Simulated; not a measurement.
**LuIO, a strained cell with displaced atoms**

```
CELL_PARAMETERS angstrom
3.96913 -0.00833 0.01428
-0.00833 3.91879 0.00418
0.03400 0.00996 9.40097
ATOMIC_POSITIONS crystal
Lu 0.75226 0.76342 0.38020
Lu 0.23208 0.24850 0.61172
I 0.25502 0.24857 0.16227
I 0.76558 0.75192 0.81648
O 0.75305 0.25940 0.48449
O 0.23615 0.74033 0.49697
```

Single point with r2SCAN, no spin polarisation. Cutoff 500 eV, PAW datasets, 5×5×2 (shifted by 0.5, 0.5, 0.5 steps) k mesh, methfessel-paxton filling (width 0.2573 eV).

**Forces.** The largest is on Lu2: 1.18 eV/Å, components (0.14, 0.02, -1.18). It makes 60° with the line to a nearest neighbour, O6 at 2.21 Å.
**Stress.** The pressure is -4.8 GPa (compression positive), so with the atoms held at these fractions the cell would first shrink; the forces are large, so a full relaxation may end otherwise. The principal stresses -6.0, -4.7, -3.7 GPa differ, so its shape would change too.
**Contacts.** Lu–O at 2.18 Å: least valence density 0.54 e/Å³ and ELF 0.17 there. I–Lu at 3.29 Å: least valence density 0.14 e/Å³ and ELF 0.09 there. I–O at 3.53 Å: least valence density 0.09 e/Å³ and ELF 0.08 there, a closed-shell (ionic or weak) contact. These are pseudo-fields; inside the PAW spheres they differ from the all-electron ones.
**Formation energy.** -2.87 eV an atom against the elements' usual phases (free molecules for gases, crystals otherwise, with no correction for O₂ or N₂), so it is bound against them; other compounds may still compete. Relaxing would lower it.
**Electronic structure.** The gap on the k mesh is 3.61 eV; the mesh may miss the band edges, so the true gap of this level can be smaller.

Origin: a strained cell with displaced atoms, so it need not be a known compound. Caveats: an odd or shifted mesh can miss the band edges, so this level's true gap may be smaller; no spin-orbit coupling, which can shift this gap by tenths of an eV; wide smearing.

Cost: the run behind this (6 atoms in its input) took 70 s of wall time on 2 threads (processor not recorded). The program was a development build.
